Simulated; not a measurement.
Sc2Cu2Ge4O13, one structure, two calculations

Cell: a computed structure from the Materials Project (it need not be an observed phase), its atoms then relaxed with PBE in this cell.

```cif
data_structure
_symmetry_space_group_name_H-M 'P 1'
_symmetry_Int_Tables_number 1
_cell_length_a 4.9814
_cell_length_b 8.8722
_cell_length_c 12.4396
_cell_angle_alpha 90.000
_cell_angle_beta 96.064
_cell_angle_gamma 90.000
_cell_volume 546.71
loop_
_atom_site_label
_atom_site_type_symbol
_atom_site_fract_x
_atom_site_fract_y
_atom_site_fract_z
_atom_site_occupancy
Sc1 Sc 0.95403 0.06212 0.62691 1
Sc2 Sc 0.04597 0.56212 0.37309 1
Sc3 Sc 0.04597 0.93788 0.37309 1
Sc4 Sc 0.95403 0.43788 0.62691 1
Cu5 Cu 0.95291 0.99785 0.87687 1
Cu6 Cu 0.04709 0.49785 0.12313 1
Cu7 Cu 0.04709 0.00215 0.12313 1
Cu8 Cu 0.95291 0.50215 0.87687 1
Ge9 Ge 0.60214 0.75000 0.51503 1
Ge10 Ge 0.39786 0.25000 0.48497 1
Ge11 Ge 0.38881 0.75000 0.99295 1
Ge12 Ge 0.61119 0.25000 0.00705 1
Ge13 Ge 0.32293 0.75000 0.75112 1
Ge14 Ge 0.67707 0.25000 0.24888 1
Ge15 Ge 0.49017 0.75000 0.23338 1
Ge16 Ge 0.50983 0.25000 0.76662 1
O17 O 0.80422 0.41708 0.00431 1
O18 O 0.19578 0.91708 0.99569 1
O19 O 0.19578 0.58292 0.99569 1
O20 O 0.80422 0.08292 0.00431 1
O21 O 0.28962 0.75000 0.43294 1
O22 O 0.71038 0.25000 0.56706 1
O23 O 0.87720 0.41569 0.25275 1
O24 O 0.12280 0.91569 0.74725 1
O25 O 0.12280 0.58431 0.74725 1
O26 O 0.87720 0.08431 0.25275 1
O27 O 0.20652 0.41717 0.49454 1
O28 O 0.79348 0.91717 0.50546 1
O29 O 0.79348 0.58283 0.50546 1
O30 O 0.20652 0.08283 0.49454 1
O31 O 0.55173 0.75000 0.87271 1
O32 O 0.44827 0.25000 0.12729 1
O33 O 0.21125 0.25000 0.67604 1
O34 O 0.78875 0.75000 0.32396 1
O35 O 0.45223 0.25000 0.34664 1
O36 O 0.54777 0.75000 0.65336 1
O37 O 0.36623 0.25000 0.89320 1
O38 O 0.63377 0.75000 0.10680 1
O39 O 0.71479 0.08723 0.75805 1
O40 O 0.28521 0.58723 0.24195 1
O41 O 0.28521 0.91277 0.24195 1
O42 O 0.71479 0.41277 0.75805 1
```

Sites (sets of like atoms) are named by element and the number of their first atom in this list.

First run. Level of theory: DFT, PBE, plane waves and PAW, scalar-relativistic, collinear spin, 420 eV cutoff, Γ-centred 5×3×2 k-points, Fermi–Dirac smearing 0.02 eV. Start moments as typed (μB): 0 0 0 0 -1 1 1 -1 0 0 0 0 0 0 0 0 0 0 0 0 0 0 0 0 0 0 0 0 0 0 0 0 0 0 0 0 0 0 0 0 0 0 by atom.

| site | atom | V_zz (10²¹ V/m²) | η | m (μB) |
| --- | --- | --- | --- | --- |
| Sc | 1 | -2.80 | 0.96 | 0.00 |
| Cu | 5 | -11.02 | 0.18 | -0.59 |
| Ge9 | 9 | 5.43 | 0.01 | 0.00 |
| Ge11 | 11 | 2.72 | 0.95 | 0.00 |
| Ge13 | 13 | 2.52 | 0.78 | 0.00 |
| Ge15 | 15 | 4.44 | 0.54 | 0.00 |
| O17 | 17 | -11.12 | 0.35 | -0.01 |
| O21 | 21 | 9.62 | 0.32 | 0.01 |
| O23 | 23 | 9.49 | 0.88 | 0.06 |
| O27 | 27 | 8.97 | 0.09 | 0.00 |
| O31 | 31 | -10.90 | 0.75 | 0.02 |
| O35 | 35 | 13.56 | 0.30 | 0.01 |
| O37 | 37 | -10.59 | 0.77 | 0.02 |
| O39 | 39 | 9.22 | 0.77 | -0.06 |

Second run. The same atoms and settings, except that the functional is r2SCAN and the cutoff is 500 eV.

Task: What does the second run give?

Result: 

```
site  atom    V_zz     η  change of V_zz  m (μB)
  Sc     1   -2.78  0.96           +0.02    0.00
  Cu     5  -12.23  0.21           -1.21   -0.68
 Ge9     9    5.68  0.00           +0.25    0.00
Ge11    11    2.75  0.93           +0.03    0.00
Ge13    13    2.75  0.68           +0.23    0.00
Ge15    15    4.70  0.53           +0.26    0.00
 O17    17  -10.38  0.53           +0.74   -0.01
 O21    21    9.68  0.33           +0.06    0.00
 O23    23    9.42  0.84           -0.07    0.06
 O27    27    8.91  0.06           -0.06    0.00
 O31    31  -10.83  0.74           +0.07    0.02
 O35    35   13.42  0.31           -0.14    0.01
 O37    37  -10.54  0.76           +0.05    0.01
 O39    39    9.18  0.72           -0.04   -0.06
```

The largest change of V_zz is on Cu, from -11.02 to -12.23. In per cent, |V_zz| changes by -1 on Sc, +11 on Cu, +1 to +9 on Ge, -7 to +1 on O (all sites that start above 0.5). Where |V_zz| stays above 0.1, η moves most on O17, from 0.35 to 0.53. The table leaves out 1 of the 15 sites, with |V_zz| up to 9.58; their tensors move by 0.12 at most along any direction. The statements above cover all sites. The absolute magnetisation of the cell goes from 3.7 to 4.1 μB.

The magnetic order is the one that the run reached from its start moments, not necessarily the measured one.
For the first run: The largest force is 0.3 eV/Å, so the atoms aren't at the calculated equilibrium and relaxing them would move these values.
For the second run: At this cell the r2SCAN pressure is -5 GPa, so with r2SCAN the cell would shrink if it were relaxed. The entry's cell may itself be off. The largest force is 0.5 eV/Å, so the atoms aren't at the calculated equilibrium and relaxing them would move these values. The program didn't check the stability of this electronic state in full, so a lower one may lie near.

Timing: of two timed runs behind this (inputs of 42 atoms), the shorter needed 1.9 min of wall time and the longer 2.9 min, on 4 threads of Intel Xeon 6975P-C (Granite Rapids). Launch command: `dft run input.yaml --threads 4 --pin off --max-ram 8192MiB --backend cpu --events-out ev --progress --plain --runs-dir out`. The hosts were shared with other jobs. The program was a development build.
